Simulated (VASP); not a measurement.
# AgI: screened Coulomb integrals of an active space by constrained RPA, by functional

AgI, molecule in box, 2 atoms in the cell.

| Functional | Screened Coulomb integral, mean over all pairs of target states (eV) | Bare Coulomb integral, mean over all pairs (eV) |
|---|---|---|
| PBE | 6.00 | 7.52 |
| LDA | 6.05 | 7.58 |
| r2SCAN | 6.13 | 7.53 |
| PBE0 | 6.17 | 7.42 |

Limits: bands 8 and 9 have equal energies, and equal levels are mixed arbitrarily, so single integrals with them aren't fixed.

## Input of the first row

INCAR.step1:
```
SYSTEM = AgI
ENCUT = 350 ; PREC = Accurate
ISMEAR = -1 ; SIGMA = 0.02
LASPH = .TRUE. ; EDIFF = 1E-7
GGA = PE ; ALGO = Normal
NELM = 150 ; LWAVE = .TRUE.
LCHARG = .FALSE.
```

INCAR.step2, as INCAR.step1 but for:
```
- NELM = 150
+ NELM = 40
+ NELMIN = 12
+ NBANDS = 290
+ LOPTICS = .TRUE.
```

INCAR.step3:
```
SYSTEM = AgI
ENCUT = 350 ; PREC = Accurate
ISMEAR = -1 ; SIGMA = 0.02
LASPH = .TRUE. ; GGA = PE
ALGO = CRPA ; NBANDS = 296
ENCUTGW = 80 ; PRECFOCK = Fast
LOCALIZED_BASIS = BLOCH ; LWAVE = .FALSE.
LCHARG = .FALSE. ; NCRPA_BANDS = 8 9 10
NTARGET_STATES = 8 9 10
```

KPOINTS:
```
k-points
0
Gamma
  1 1 1
```

POSCAR:
```
AgI
1.0
    9.0000000000      0.0000000000      0.0000000000
    0.0000000000      9.0000000000      0.0000000000
    0.0000000000      0.0000000000     11.5400000000
Ag I
1 1
Direct
    0.5000000000      0.5000000000      0.3897477900
    0.5000000000      0.5000000000      0.6102522100
```

Commands (each step's output is kept before the next begins):
```
cat potpaw_PBE.64/Ag_GW/POTCAR potpaw_PBE.64/I_GW/POTCAR > POTCAR
cp INCAR.step1 INCAR
mpirun -np 8 vasp_std > vasp.out
cp INCAR.step2 INCAR
mpirun -np 8 vasp_std > vasp.out
cp INCAR.step3 INCAR
mpirun -np 8 vasp_std > vasp.out
```

Changes of the last row against the first:
```
(all steps)
+ LHFCALC = True
+ AEXX = 0.25
```

VASP 6.6.1 took 43 s on 8 cores (Intel Xeon Platinum 8488C (Sapphire Rapids)), a shared host.
